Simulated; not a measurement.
LDA, PBE, PBEsol and r²SCAN on RbCl

```
Rb Cl
1.0
     0.00000    3.34896    3.34896
     3.34896    0.00000    3.34896
     3.34896    3.34896    0.00000
Rb Cl
1 1
Direct
  0.00000 0.00000 0.00000
  0.50000 0.50000 0.50000
```

Atom numbers follow the list: Rb1, Cl2.

The conventional cell has a = 6.698 Å, b = 6.698 Å, c = 6.698 Å, α = 90.00°, β = 90.00°, γ = 90.00°. Rb (atom 1) is surrounded by 6 Cl at 3.35 Å. Around Cl (atom 2) lie 6 Rb at 3.35 Å.

The structure comes from a relaxation in the same program, started in the rocksalt type, and has space group Fm-3m. Whether it is a known phase or the ground state wasn't checked.

One fixed cell is solved with several functionals by full-potential LAPW, scalar-relativistically. A positive pressure means that the functional wants a larger cell.

Numerical set-up: a Γ-centred 10×10×10 k mesh, Fermi–Dirac smearing of 0.05 eV, basis error target 1 meV/atom, no spin polarisation.

```csv
setting,P (GPa),gap over the k mesh and a high-symmetry path (eV),"lowest level at Γ above −25 eV, from the valence-band top or, without a gap, the Fermi level (eV)"
PBE,0.01,4.84,-24.05
LDA,-2.19,4.40,-23.98
PBEsol,-0.97,4.70,-24.01
r²SCAN,-0.57,5.43,-24.80
```

Cost: 4 timed runs behind this (inputs of 2 atoms) took 8.2 to 12 s of wall time each, on one thread of Arm Neoverse V1 (where recorded). Launch command of the longest: `dft run input.yaml --threads 1 --pin off --max-ram 2048MiB --backend cpu --events-out ev --progress --plain --runs-dir out`. Some hosts were shared, so the times are rough. The program was a development build.
